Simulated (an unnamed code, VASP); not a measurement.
## Two plane-wave programs on Fe

```
CELL_PARAMETERS angstrom
-1.34982 1.34982 1.34982
1.34982 -1.34982 1.34982
1.34982 1.34982 -1.34982
ATOMIC_POSITIONS crystal
Fe 0.00000 0.00000 0.00000
```

Alike in both runs: task single point; functional LDA; k mesh 3 × 3 × 3; occupations fermi-dirac, width 0.1 eV; no spin polarisation.

|  | VASP | unnamed code |
| --- | --- | --- |
| version | VASP 6.6.1 | unnamed code |
| potentials or method | VASP PAW LDA potentials, release 64 (Fe) | plane waves (420 eV) with PAW, scalar-relativistic |
| plane-wave cutoff (eV) | 520 | 420 |
| valence electrons in the cell | 8 | 16 |

|  | VASP | unnamed code | unnamed code less VASP |
| --- | --- | --- | --- |
| pressure (GPa) | 21.5 | 22.0 | +0.57 |

The two sets of potentials don't hold the same shells in valence. The unnamed code warned: «pseudo_functional_mismatch».

Caveats: the k mesh is coarse (spacing up to 1.10 Å⁻¹), so the values aren't converged; so large a pressure means that the cell lies far from this level's equilibrium, or that cutoff or potentials fall short (VASP); the run has no spin polarisation. Spin polarisation is off, so any magnetic state and its effect on volume and gap are missing.

How long it took:

|  | VASP | unnamed code |
| --- | --- | --- |
| wall time | not given | 0.23 s |
| run on | 1 core | 2 threads |
| processor | AMD EPYC 7R13 (Zen 3) | Arm Neoverse V2 |
| launch command | `mpirun -np 1 vasp_std > vasp.out` | `dft run input.yaml --threads 2 --pin off --max-ram 5120MiB --backend cpu --events-out ev --progress --plain --runs-dir out` |

Each time is that of a single run on a host shared with other jobs, which can slow it. A run may also have computed things that aren't shown. The unnamed code was a development build. These times show the scale of the cost.
